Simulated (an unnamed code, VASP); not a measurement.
## MgZn2O3 in VASP and in the unnamed code

```xyz
6
Lattice="4.4620 0.0000 0.0000 0.0000 4.4620 0.0000 0.0000 0.0000 4.4547" Properties=species:S:1:pos:R:3 pbc="T T T"
Mg    0.0000    0.0000    4.3016
Zn    2.2310    0.0000    0.1383
Zn    0.0000    2.2310    0.1383
O     2.2310    0.0000    1.9428
O     0.0000    2.2310    1.9428
O     0.0000    0.0000    1.7883
```

Alike in both runs: task single point; functional PBE; k mesh 4 × 4 × 4; occupations gaussian, width 0.1 eV; no spin polarisation.

```csv
,VASP,unnamed code
version,VASP 6.6.1,unnamed code
potentials or method,"VASP PAW PBE potentials, release 64 (Mg, Zn, O)","scalar-relativistic, plane waves, PAW"
plane-wave cutoff (eV),520,420
valence electrons in the cell,44,52
```

|  | VASP | unnamed code | unnamed code less VASP |
| --- | --- | --- | --- |
| gap on the k mesh at the Fermi level (eV) | none | none | - |
| pressure (GPa) | 12.0 | 11.7 | -0.33 |
| largest component of the traceless stress (GPa) | 18.71 | 19.44 | +0.729 |
| rms of the force components (eV/Å) | 0.876 | 0.841 | -0.0357 |

Atom by atom the forces differ by 0.085 eV/Å (rms over components). A gap of «none» marks a metal or a gap that the smearing closes. The two sets of potentials don't hold the same shells in valence.

Caveats: forces of over 1 eV/Å show positions far from the minimum, so gaps and moduli don't describe the material at rest.

How long it took:

- unnamed code: 6 s of wall time on 1 thread of an AMD EPYC 7R43 (Zen 3), started by `dft run input.yaml --threads 1 --pin off --max-ram 2560MiB --backend cpu --events-out ev --progress --plain --runs-dir out`.

Each time is that of a single run on a host shared with other jobs, which can slow it. A time includes anything else that the run computed. The unnamed code was a development build.
